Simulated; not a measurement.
All numbers below come from an electronic-structure code, DFT PBE, scalar-relativistic, plane waves, PAW. Settings: cutoff 420 eV, Γ-centred meshes spaced at most about 0.3 Å⁻¹, and about 0.25 Å⁻¹ or finer for metals (2π included), Gaussian smearing. No spin polarisation in the final relaxations.

Temperature and zero-point effects are left out.

Compare these two cells of CaIr2, each relaxed at this level.

A. Space group R-3m (No. 166), trigonal, a = 4.028 Å, c = 15.658 Å. Ca has 2 Ir at 2.92 Å and 6 Ir at 3.27 Å; Ir is surrounded by 3 Ir at 2.41 Å, 1 Ca at 2.92 Å and 3 Ca at 3.27 Å.

B. Space group P6/mmm (No. 191), hexagonal, a = 4.202 Å, c = 4.351 Å. Ca is surrounded by 12 Ir at 3.26 Å; Ir has 3 Ir at 2.43 Å and 6 Ca at 3.26 Å.

Task: Which form is favoured at zero pressure, and by what margin per atom?

Result: B is lower, by 266 meV/atom. A has space group R-3m (No. 166), 24.4 Å³/atom and no gap on its mesh; B has the AlB2 type, space group P6/mmm (No. 191), 22.2 Å³/atom and no gap. Counting all near atoms (those within 1.25 times the shortest distance at each site; a plus sign parts nearer from farther groups), A has Ca 2+6, Ir 3+1 and B has Ca 12, Ir 3. The denser one is the lower, and pressure would at first widen the difference. Both come from invented guesses.

These runs have no spin–orbit coupling, which can matter for Ir. Cells relaxed within their symmetry can be saddle points.

Time and hardware: of two of the runs behind this (PBE cell relaxation; inputs of 3 atoms), the shorter took 38 s of wall time and the longer 69 s, on one thread of Arm Neoverse V2. Launch command: `dft run input.yaml --threads 1 --pin off --max-ram 2560MiB --backend cpu --events-out ev --progress --plain --runs-dir out`. The hosts were shared, and the program was a development build.
